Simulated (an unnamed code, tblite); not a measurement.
SnI2: GFN2-xTB, run from Python

These are simulated results from tblite 0.8.0, not measurements. The cell was built from a prototype and was relaxed with r2SCAN in plane waves (unnamed code). Not every such cell is a known phase. All runs are without spin polarisation.

Space group I4_1/amd (No. 141), tetragonal; conventional cell a = 6.336 Å, c = 12.991 Å, 43.45 Å³ an atom. Sn is surrounded by 6 I at 3.17–3.18 Å; I is surrounded by 3 Sn at 3.17–3.18 Å.

tblite solves periodic systems at the zone centre alone, so the script builds a cluster of 2×2×1 conventional cells (48 atoms), which folds in a coarse mesh of k points.

run.py reads:

```python
import json
from ase import Atoms
from ase.build import make_supercell
from ase.units import Bohr, GPa, Hartree
from tblite.interface import Calculator

atoms = Atoms(['Sn', 'Sn', 'I', 'I', 'I', 'I'],
              cell=[[-3.16778829, 3.16778829, 6.49536517], [3.16778829, -3.16778829, 6.49536517], [3.16778829, 3.16778829, -6.49536517]],
              scaled_positions=[[0.75, 0.25, 0.5], [0.0, 0.0, 0.0], [0.505556839, 0.005556839, 0.5], [0.755556839, 0.755556839, 0.0], [0.244443161, 0.244443161, 0.0], [0.994443161, 0.494443161, 0.5]],
              pbc=True)
cluster = make_supercell(atoms, [[0, 2, 2], [2, 0, 2], [1, 1, 0]])
calc = Calculator('GFN2-xTB', cluster.numbers, cluster.positions / Bohr, lattice=cluster.cell[:] / Bohr, periodic=cluster.pbc)
calc.set('temperature', 0.02 / Hartree)
calc.set('max-iter', 150)
res = calc.singlepoint()
levels = res.get('orbital-energies') * Hartree
nv = round(res.get('orbital-occupations').sum() / 2)
cells = len(cluster) // len(atoms)
out = {'energy_per_cell': res.get('energy') * Hartree / cells, 'homo': levels[nv - 1], 'lumo': levels[nv],
       'stress': (-res.get('virial') * Hartree / cluster.get_volume() / GPa).tolist(), 'charges': res.get('charges')[:len(atoms)].tolist(), 'electrons': 2 * nv / cells}
json.dump(out, open('results.json', 'w'))
for key, value in out.items():
    print(key, value)
```

Command: `python run.py`.

Output:

```
------------------------------------------------------------
  cycle        total energy    energy error   density error
------------------------------------------------------------
      1     -148.4157147873  -1.4849297E+02   3.8554665E-01
      2      3.944715272207   1.5236043E+02   1.4041003E+00
      3     -158.9339030415  -1.6287862E+02   1.4467813E-01
      4     -159.0598259511  -1.2592291E-01   9.9005282E-02
      5     -158.5628273470   4.9699860E-01   1.4982228E-01
      6     -157.4408047953   1.1220226E+00   2.1617326E-01
      7     -159.1828183121  -1.7420135E+00   1.2068210E-01
      8     -158.3859862233   7.9683209E-01   1.7642118E-01
      9     -154.9022779136   3.4837083E+00   3.2566375E-01
     10     -154.8987128188   3.5650948E-03   3.3404106E-01
     11     -154.4431648525   4.5554797E-01   3.6971647E-01
     12     -157.1574728714  -2.7143080E+00   2.2917051E-01
     13     -158.1055515143  -9.4807864E-01   1.6321436E-01
     14     -158.5716339060  -4.6608239E-01   1.4651587E-01
     15     -158.7098010891  -1.3816718E-01   1.3866346E-01
     16     -159.2347298588  -5.2492877E-01   4.4496262E-02
     17     -159.2688261650  -3.4096306E-02   2.2872504E-02
     18     -159.2742223970  -5.3962320E-03   6.5050707E-03
     19     -159.2755733080  -1.3509111E-03   4.0279446E-03
     20     -159.2762186445  -6.4533645E-04   2.4528815E-03
     21     -159.2764472913  -2.2864685E-04   1.6006206E-03
     22     -159.2764990211  -5.1729723E-05   1.0000195E-03
     23     -159.2765036360  -4.6149832E-06   5.3340657E-04
     24     -159.2765065324  -2.8963987E-06   3.7097270E-04
     25     -159.2765070312  -4.9876331E-07   3.0708321E-04
     26     -159.2765049406   2.0905869E-06   3.1776451E-04
     27     -159.2765078289  -2.8882817E-06   2.0682182E-04
     28     -159.2765084481  -6.1922589E-07   1.2920722E-04
     29     -159.2765084854  -3.7314123E-08   1.1580631E-04
     30     -159.2765079703   5.1518634E-07   1.3971390E-04
     31     -159.2765081462  -1.7597250E-07   1.2071362E-04
     32     -159.2765084657  -3.1945075E-07   8.2865669E-05
     33     -159.2765085236  -5.7915230E-08   7.3924004E-05
     34     -159.2765085338  -1.0233549E-08   7.2190360E-05
     35     -159.2765086522  -1.1835672E-07   5.8833078E-05
     36     -159.2765086660  -1.3814230E-08   5.4595515E-05
     37     -159.2765086722  -6.2440506E-09   3.2982664E-05
     38     -159.2765086906  -1.8408542E-08   2.9852814E-05
     39     -159.2765087013  -1.0664593E-08   2.5485809E-05
     40     -159.2765087014  -1.2988721E-10   2.4300555E-05
     41     -159.2765087025  -1.1056613E-09   2.1485215E-05
     42     -159.2765087040  -1.4068462E-09   1.9091623E-05
------------------------------------------------------------

energy_per_cell -541.7668203696007
homo -11.066276251497431
lumo -6.600857737994258
stress [[2.602732210194519, -3.6026129584726676e-10, 1.475856749647624e-07], [-3.6026128371502216e-10, 2.6027374335199402, 8.833361628768802e-08], [1.4758567495851187e-07, 8.833361629115153e-08, -1.185925912318001]]
charges [0.6115497229817044, 0.6114760192644391, -0.3057642376571836, -0.30576381445006484, -0.305763346828058, -0.3057874746731423]
electrons 36.0
```

The cycle table is in hartree for the whole cluster, and the lines after it are in eV (the energy for one cell). The printed stress is in GPa and positive in compression, and the pressure is its mean diagonal.

GFN2-xTB gives a gap of 4.47 eV. On the same cell, plane-wave PBE (unnamed code, 6×6×6 k points and the special points) gives a gap of 1.08 eV and r2SCAN a gap of 1.24 eV; on shared hosts these took about 32 and 62 core-seconds on the 6-atom cell. Spin-orbit coupling, left out in all these runs, can cut or reorder the gap by tenths of an eV, up to about 1 eV with Pb or Bi. xTB was fitted to molecules, so gaps, charges and pressures of solids can be far off, and the gap also depends on the size of the cluster.

The same script was run on cells scaled at fixed shape and fractional coordinates:

```csv
volume (Å³/atom),energy (meV/atom),"pressure (GPa, positive in compression)",gap (eV)
38.24,107.2,5.58,4.10
40.85,36.6,3.11,4.32
43.45,0.0,1.34,4.47
46.06,-10.0,-0.07,4.55
48.67,-0.1,-1.06,4.59
```

A Birch-Murnaghan fit puts the minimum at 45.96 Å³/atom, 5.8 % above the given cell, with a bulk modulus of 22 GPa at fixed shape.

xTB was fitted mostly to molecules, and a small cluster samples few k points, so gaps, pressures and kinks along a curve can be far from a solid's.

No spin-orbit coupling is included; it can move band edges with weight on the heavy atoms by tenths of an eV.
